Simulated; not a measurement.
This guess for V2N is about to be relaxed.

```cif
data_structure
_symmetry_space_group_name_H-M 'P 1'
_symmetry_Int_Tables_number 1
_cell_length_a 3.6587
_cell_length_b 3.6587
_cell_length_c 3.6587
_cell_angle_alpha 60.000
_cell_angle_beta 60.000
_cell_angle_gamma 60.000
_cell_volume 34.63
loop_
_atom_site_label
_atom_site_type_symbol
_atom_site_fract_x
_atom_site_fract_y
_atom_site_fract_z
_atom_site_occupancy
V1 V 0.25000 0.25000 0.25000 1
V2 V 0.75000 0.75000 0.75000 1
N1 N 0.00000 0.00000 0.00000 1
```

Computed with DFT PBE, scalar-relativistic, plane waves, PAW. Cutoff 420 eV, Gaussian smearing, Γ-centred meshes. Cell and atoms relax first on a coarse mesh and then on a finer one. In between, the cell is made exact in the group found at 0.06 Å. In metals the finer mesh still leaves noise of several meV/atom or more. The steps can't lower the symmetry of their start. Collinear spin, starting moments V 2.0 (×2) μB; they died out on the coarse mesh, so the last step has no spin.

A guess keeps its type if space group and coordination stay and the shape of the cell changes little (axis ratios within about 15 %, angles within 6°); the volume may change.

**Question.** Does it keep its structure type, or change into something else?

**Answer.** It keeps its type: symmetry leaves only the cell edge free. The symmetry stays Fm-3m (No. 225). The end has the anti-fluorite type. The volume per atom shrinks by 10.3 %, from 11.5 to 10.4 Å³. The shortest distance goes from 2.24 Å (V–N) to 2.16 Å (V–N). Counting neighbours within 15 % of an atom's shortest distance, the start has N 8, V 4 and the end N 8, V 4.

The last run used a 16×16×16 mesh for its 3-atom cell and Gaussian smearing of 0.10 eV. Trial moments died out on the coarse mesh, so the last step has no spin; another magnetic start might hold. A structure relaxed within its symmetry needn't be a true minimum. Another cell of V2N relaxed alike, in P-3m1, lies 0.72 eV/atom lower, so this cell isn't the stable form at this level.

Wall times with 3 atoms in the input, where recorded: PBE single point, 10 s; PBE cell relaxation (3 runs), 29 s to 2 min each. They ran on one thread of Intel Xeon at 2.5 GHz (Skylake/Cascade Lake). Launch command: `dft run input.yaml --threads 1 --pin off --max-ram 2560MiB --backend cpu --events-out ev --progress --plain --runs-dir out`. This isn't a like-for-like benchmark. The hosts were shared, so the times are rough. The program was a development build.
